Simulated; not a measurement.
Theory: DFT PBE, scalar-relativistic, plane waves, PAW. All cells share a 420 eV cutoff and Γ-centred k meshes spaced about 0.3 Å⁻¹ or finer (0.25 for metals, 2π included). No spin polarisation. Cell and atoms relax within the symmetry of the start, first on a coarse mesh.

One candidate of a structure search for ZnCd3Se2S2 was a cell proposed by chemical analogy (P3m1), with a guessed size:

```cif
data_structure
_symmetry_space_group_name_H-M 'P3m1'
_symmetry_Int_Tables_number 156
_cell_length_a 4.0000
_cell_length_b 4.0000
_cell_length_c 13.1000
_cell_angle_alpha 90.000
_cell_angle_beta 90.000
_cell_angle_gamma 120.000
_cell_volume 181.52
loop_
_atom_site_label
_atom_site_type_symbol
_atom_site_symmetry_multiplicity
_atom_site_Wyckoff_symbol
_atom_site_fract_x
_atom_site_fract_y
_atom_site_fract_z
_atom_site_occupancy
Zn1 Zn 1 a 0.00000 0.00000 0.00000 1
Cd1 Cd 1 b 0.33333 0.66667 0.75000 1
Cd2 Cd 1 c 0.66667 0.33333 0.50000 1
Cd3 Cd 1 b 0.33333 0.66667 0.25000 1
Se1 Se 1 c 0.66667 0.33333 0.68750 1
Se2 Se 1 b 0.33333 0.66667 0.43750 1
S1 S 1 b 0.33333 0.66667 0.93750 1
S2 S 1 a 0.00000 0.00000 0.18750 1
```

**Question.** What does it relax into?

**Answer.** It goes from P3m1 at 22.7 Å³/atom to P3m1 at 26.3 Å³/atom. Conventional cell: a = 4.191 Å, c = 13.841 Å. Zn is surrounded by 1 S at 2.35 Å and 3 S at 2.51 Å; around Cd on its first site lie 1 S at 2.56 Å and 3 Se at 2.64 Å; around Se on its first site lie 4 Cd at 2.64–2.66 Å; S on its first site is surrounded by 3 Zn at 2.51 Å and 1 Cd at 2.56 Å; 4 more sites not described.

```xyz
8
Lattice="4.1908 0.0000 0.0000 -2.0954 3.6293 0.0000 0.0000 0.0000 13.8408" Properties=species:S:1:pos:R:3 pbc="T T T"
Zn    0.0000    0.0000    0.0201
Cd    0.0000    2.4196   10.6499
Cd    2.0954    1.2098    6.9386
Cd    0.0000    2.4196    3.2209
Se    2.0954    1.2098    9.6008
Se    0.0000    2.4196    5.8909
S     0.0000    2.4196   13.2098
S     0.0000    0.0000    2.3721
```

**Question.** How far does this end lie above the lowest ZnCd3Se2S2 cell of the search, and what is that cell?

**Answer.** It lies 30 meV/atom above the lowest cell, which is no proven ground state. Space group Pmn2_1 (No. 31), orthorhombic, a = 8.423 Å, b = 7.272 Å, c = 6.842 Å. Zn has 2 S at 2.36 Å and 2 Se at 2.49 Å; around Cd on a site of symmetry 1 lie 2 S at 2.57 Å and 2 Se at 2.68 Å; around Se lie 1 Zn at 2.49 Å and 3 Cd at 2.67–2.68 Å; around S on its first site lie 1 Zn at 2.36 Å and 3 Cd at 2.57 Å; 2 more sites not described. Counting S or Se atoms around Cd and Zn (for each partner element, those within 1.25 times its shortest distance or 1.15 times the sum of covalent radii, where it is the nearest in units of that sum or under 1.3), the guess's end and the lowest cell both have Zn 4, Cd 4. The lowest cell has 26.2 Å³/atom and a gap of 0.93 eV on its mesh, against a gap of 0.58 eV for the guess's end.

Kohn–Sham gaps at this level usually fall short of measured ones. The guess's end is held by its symmetry and can be a saddle point. Some types were kept out of the candidates beforehand, so the set may lack a known form.

Timing: 3 of the runs behind this (PBE cell relaxation; inputs of 8 to 16 atoms) took 14 s to 6.1 min of wall time each, on one thread of Intel Xeon 6975P-C (Granite Rapids). Launch command: `dft run input.yaml --threads 1 --pin off --max-ram 2560MiB --backend cpu --events-out ev --progress --plain --runs-dir out`. The hosts were shared, so the times are rough. The program was a development build.
